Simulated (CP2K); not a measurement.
# SiS2 at PBE/SZV: moving one setting at a time, part 2 of 2

Aim: start from a run with usual settings and see what each changed setting does to the results.

CP2K 2026.2. Earlier steps stand in the parts before.

### Step 6. Change: ALPHA = 0.05

run.inp reads:

```
&GLOBAL
 PROJECT run
 RUN_TYPE ENERGY_FORCE
 PRINT_LEVEL LOW
&END GLOBAL
&FORCE_EVAL
 METHOD QS
 STRESS_TENSOR ANALYTICAL
 &DFT
  BASIS_SET_FILE_NAME BASIS_MOLOPT
  POTENTIAL_FILE_NAME GTH_POTENTIALS
  &QS
   EXTRAPOLATION USE_GUESS
  &END QS
  &MGRID
   CUTOFF 350
   REL_CUTOFF 50
  &END MGRID
  &XC
   &XC_FUNCTIONAL PBE
   &END XC_FUNCTIONAL
  &END XC
  &KPOINTS
   SCHEME MONKHORST-PACK 5 5 5
   SYMMETRY F
   FULL_GRID F
  &END KPOINTS
  &SCF
   ADDED_MOS 9
   EPS_SCF 1e-6
   MAX_SCF 80
   &DIAGONALIZATION
   &END DIAGONALIZATION
   &MIXING
    METHOD BROYDEN_MIXING
    ALPHA 0.05
   &END MIXING
   &SMEAR
    METHOD FERMI_DIRAC
    ELECTRONIC_TEMPERATURE [K] 232
   &END SMEAR
   &PRINT
    &ITERATION_INFO
    &END ITERATION_INFO
   &END PRINT
  &END SCF
  &PRINT
   &BAND_STRUCTURE
    FILE_NAME bands.bs
    ADDED_MOS 6
    &KPOINT_SET
     UNITS B_VECTOR
     SPECIAL_POINT 0.00000000 0.00000000 0.00000000
     NPOINTS 0
    &END KPOINT_SET
    &KPOINT_SET
     UNITS B_VECTOR
     SPECIAL_POINT 0.50000000 0.50000000 0.50000000
     NPOINTS 0
    &END KPOINT_SET
    &KPOINT_SET
     UNITS B_VECTOR
     SPECIAL_POINT 0.81632549 0.18367451 0.50000000
     NPOINTS 0
    &END KPOINT_SET
    &KPOINT_SET
     UNITS B_VECTOR
     SPECIAL_POINT 0.50000000 -0.18367451 0.18367451
     NPOINTS 0
    &END KPOINT_SET
    &KPOINT_SET
     UNITS B_VECTOR
     SPECIAL_POINT 0.50000000 0.00000000 0.00000000
     NPOINTS 0
    &END KPOINT_SET
    &KPOINT_SET
     UNITS B_VECTOR
     SPECIAL_POINT 0.34183726 -0.34183726 0.00000000
     NPOINTS 0
    &END KPOINT_SET
    &KPOINT_SET
     UNITS B_VECTOR
     SPECIAL_POINT 0.65816275 0.00000000 0.34183726
     NPOINTS 0
    &END KPOINT_SET
    &KPOINT_SET
     UNITS B_VECTOR
     SPECIAL_POINT 0.50000000 0.00000000 0.50000000
     NPOINTS 0
    &END KPOINT_SET
    &KPOINT_SET
     UNITS B_VECTOR
     SPECIAL_POINT 0.22656200 0.36979200 0.36979200
     NPOINTS 0
    &END KPOINT_SET
    &KPOINT_SET
     UNITS B_VECTOR
     SPECIAL_POINT 0.00000000 0.50000000 0.50000000
     NPOINTS 0
    &END KPOINT_SET
   &END BAND_STRUCTURE
  &END PRINT
 &END DFT
 &SUBSYS
  &CELL
   A 6.22721415 0.00000000 0.00000000
   B 5.36227527 3.16610170 0.00000000
   C 5.36227527 1.46490568 2.80682229
  &END CELL
  &COORD
   SCALED
   Si -0.00000000 -0.00000000 -0.00000000
   S 0.25963215 0.25963215 0.25963215
   S 0.74036785 0.74036785 0.74036785
  &END COORD
  &KIND Si
   BASIS_SET SZV-MOLOPT-SR-GTH
   POTENTIAL GTH-PBE
  &END KIND
  &KIND S
   BASIS_SET SZV-MOLOPT-SR-GTH
   POTENTIAL GTH-PBE
  &END KIND
 &END SUBSYS
 &PRINT
  &STRESS_TENSOR
  &END STRESS_TENSOR
  &FORCES
  &END FORCES
 &END PRINT
&END FORCE_EVAL
```

Command:

```bash
$ cp2k.psmp -i run.inp
```

Output (excerpt; [...] marks lines left out):

```text
[...]
 CP2K| version string:                                       CP2K version 2026.2
[...]
                             - Atoms:                                          3
[...]
                             - Spherical basis functions:                     12
[...]
 Number of electrons:                                                         16
[...]
     1 NoMix/Diag. 0.50E-01    0.3     0.75394647       -24.0057711648 -2.40E+01
[...]
    16 Broy./Diag. 0.50E-01    0.4     0.00000003       -24.0390029658  1.19E-06
  *** SCF run converged in    16 steps ***
[...]
  Overlap energy of the core charge distribution:               0.00000000002677
  Self energy of the core charge distribution:                -58.61709958937729
  Core Hamiltonian energy:                                     15.17253013067134
  Hartree energy:                                              25.51271699816463
  Exchange-correlation energy:                                 -6.10715050526681
  Electronic entropic energy:                                  -0.00000000000000
  Fermi energy:                                                 0.30370042820726
  Total energy:                                               -24.03900296578137
  Total energy (extrapolated to T->0):                        -24.03900296578137
[...]
 ENERGY| Total FORCE_EVAL ( QS ) energy [hartree]            -24.039000875981209
 FORCES| Atomic forces [hartree/bohr]
 FORCES|   Atom     x               y               z               |f|
 FORCES|      1  1.82920645E-07 -2.13842415E-07 -1.74610845E-07   3.31175917E-07
 FORCES|      2 -2.45753202E-02 -6.71390563E-03 -4.06971439E-03   2.57989431E-02
 FORCES|      3  2.45751373E-02  6.71411948E-03  4.06988900E-03   2.57988521E-02
 FORCES| Sum    -3.39583917E-12 -1.89129788E-12 -1.71250774E-12
 FORCES| Total atomic force                                       4.24751858E-12
 STRESS| Analytical stress tensor [bar]
 STRESS|                        x                   y                   z
 STRESS|      x        1.25492173455E+05  -2.61499073843E+04  -1.58483939455E+04
 STRESS|      y       -2.61499073843E+04   2.14078098630E+05  -4.32920691483E+03
 STRESS|      z       -1.58483939455E+04  -4.32920691483E+03   2.18603607828E+05
 STRESS| 1/3 Trace                                             1.86057959971E+05
 STRESS| Determinant                                           5.66361778041E+15
[...]
```

Run time: 8 s. Hardware: 2 threads of Arm Neoverse V2, shared host; peak memory 0.34 GiB.

Against the reference run the gap moves by 0.00 eV and the energy by 0.0 meV/atom.

### Step 7. Change: XC_FUNCTIONAL = OLYP

run.inp, as its differences from that of step 6:

```diff
@@ -19,3 +19,3 @@
   &XC
-   &XC_FUNCTIONAL PBE
+   &XC_FUNCTIONAL OLYP
    &END XC_FUNCTIONAL
@@ -35,3 +35,3 @@
     METHOD BROYDEN_MIXING
-    ALPHA 0.05
+    ALPHA 0.3
    &END MIXING
```

Command:

```bash
$ cp2k.psmp -i run.inp
```

Output (excerpt; [...] marks lines left out):

```text
[...]
 CP2K| version string:                                       CP2K version 2026.2
[...]
                             - Atoms:                                          3
[...]
                             - Spherical basis functions:                     12
[...]
 Number of electrons:                                                         16
[...]
     1 NoMix/Diag. 0.30E+00    0.3     0.76170707       -23.9849902820 -2.40E+01
[...]
     9 Broy./Diag. 0.30E+00    0.4     0.00000098       -24.0171117738  6.32E-05
  *** SCF run converged in     9 steps ***
[...]
  Overlap energy of the core charge distribution:               0.00000000002677
  Self energy of the core charge distribution:                -58.61709958937729
  Core Hamiltonian energy:                                     15.18367054754805
  Hartree energy:                                              25.50442778846999
  Exchange-correlation energy:                                 -6.08811052048576
  Electronic entropic energy:                                  -0.00000000000000
  Fermi energy:                                                 0.30280028301965
  Total energy:                                               -24.01711177381823
  Total energy (extrapolated to T->0):                        -24.01711177381823
[...]
 ENERGY| Total FORCE_EVAL ( QS ) energy [hartree]            -24.017139016022490
 FORCES| Atomic forces [hartree/bohr]
 FORCES|   Atom     x               y               z               |f|
 FORCES|      1  1.26199750E-07 -2.29871589E-07 -1.84055794E-07   3.20380805E-07
 FORCES|      2 -2.12697883E-02 -5.81087263E-03 -3.52238941E-03   2.23288459E-02
 FORCES|      3  2.12696622E-02  5.81110253E-03  3.52257347E-03   2.23288147E-02
 FORCES| Sum     9.58704123E-11  2.08516433E-11  8.65050523E-12
 FORCES| Total atomic force                                       9.84924272E-11
 STRESS| Analytical stress tensor [bar]
 STRESS|                        x                   y                   z
 STRESS|      x        1.25760312917E+05  -2.48546310742E+04  -1.50633423792E+04
 STRESS|      y       -2.48546310742E+04   2.09958691955E+05  -4.11473415450E+03
 STRESS|      z       -1.50633423792E+04  -4.11473415450E+03   2.14260298893E+05
 STRESS| 1/3 Trace                                             1.83326434588E+05
 STRESS| Determinant                                           5.47221908942E+15
[...]
```

Run time: 4.7 s. Hardware: 2 threads of Arm Neoverse V2, shared host; peak memory 0.35 GiB.

Totals of another method or basis aren't compared here.

### Step 8. Change: REL_CUTOFF = 10

run.inp, as its differences from that of step 7:

```diff
@@ -16,6 +16,6 @@
    CUTOFF 350
-   REL_CUTOFF 50
+   REL_CUTOFF 10
   &END MGRID
   &XC
-   &XC_FUNCTIONAL OLYP
+   &XC_FUNCTIONAL PBE
    &END XC_FUNCTIONAL
```

Command:

```bash
$ cp2k.psmp -i run.inp
```

Output (excerpt; [...] marks lines left out):

```text
[...]
 CP2K| version string:                                       CP2K version 2026.2
[...]
                             - Atoms:                                          3
[...]
                             - Spherical basis functions:                     12
[...]
 Number of electrons:                                                         16
[...]
     1 NoMix/Diag. 0.30E+00    0.2     0.75735065       -24.0153531946 -2.40E+01
[...]
    11 Broy./Diag. 0.30E+00    0.3     0.00000047       -24.0529072088  2.78E-06
  *** SCF run converged in    11 steps ***
[...]
  Overlap energy of the core charge distribution:               0.00000000002677
  Self energy of the core charge distribution:                -58.61709958937729
  Core Hamiltonian energy:                                     15.16821037663745
  Hartree energy:                                              25.51141994623896
  Exchange-correlation energy:                                 -6.11543794230894
  Electronic entropic energy:                                  -0.00000000000000
  Fermi energy:                                                 0.30298254001003
  Total energy:                                               -24.05290720878305
  Total energy (extrapolated to T->0):                        -24.05290720878305
[...]
 ENERGY| Total FORCE_EVAL ( QS ) energy [hartree]            -24.052901611123819
 FORCES| Atomic forces [hartree/bohr]
 FORCES|   Atom     x               y               z               |f|
 FORCES|      1  1.26484820E-07 -2.29471884E-07 -1.84336681E-07   3.20368175E-07
 FORCES|      2 -2.87164414E-03 -7.84734410E-04 -4.76081264E-04   3.01476393E-03
 FORCES|      3  2.87151809E-03  7.84964104E-04  4.76265665E-04   3.01473279E-03
 FORCES| Sum     4.38117640E-10  2.21527355E-10  6.41864756E-11
 FORCES| Total atomic force                                       4.95117501E-10
 STRESS| Analytical stress tensor [bar]
 STRESS|                        x                   y                   z
 STRESS|      x        2.07593311039E+05  -5.77813468560E+03  -3.50120562436E+03
 STRESS|      y       -5.77813468560E+03   2.27173855640E+05  -9.56111098904E+02
 STRESS|      z       -3.50120562436E+03  -9.56111098904E+02   2.28178455797E+05
 STRESS| 1/3 Trace                                             2.20981874159E+05
 STRESS| Determinant                                           1.07502127389E+16
[...]
```

Wall time 3.7 s (2 threads of Arm Neoverse V2, shared host); peak memory 0.34 GiB.

Against the reference run the gap moves by -0.02 eV and the energy by -126.1 meV/atom.

### Step 9. What moved

This closing draws on all 2 parts.

| change | ends | gap (eV) | energy (meV/atom) | pressure (GPa) | time |
| --- | --- | --- | --- | --- | --- |
| none | converged | 2.86 | 0 | 18.6 | 4.9 s |
| ELECTRONIC_TEMPERATURE = 1000 | converged | 0.00 | 0.0 | 0.0 | 4.9 s |
| REL_CUTOFF = 80 | converged | 0.00 | 0.0 | 0.0 | 7.4 s |
| ELECTRONIC_TEMPERATURE = 50 | converged | 0.00 | 0.0 | 0.0 | 4.9 s |
| ALPHA = 0.05 | converged | 0.00 | 0.0 | 0.0 | 8 s |
| XC_FUNCTIONAL = OLYP | converged | +0.04 | – | -0.3 | 4.7 s |
| REL_CUTOFF = 10 | converged | -0.02 | -126.1 | +3.5 | 3.7 s |

The first row holds values, the others changes from it. Keys are the program's: temperature in eV (tblite) or K (CP2K), cutoffs in Ry, CUTOFP in Å. Among the numerical settings, REL_CUTOFF = 10 moves the energy most (-126.1 meV/atom). The changed runs test settings; they are no properties of the crystal.
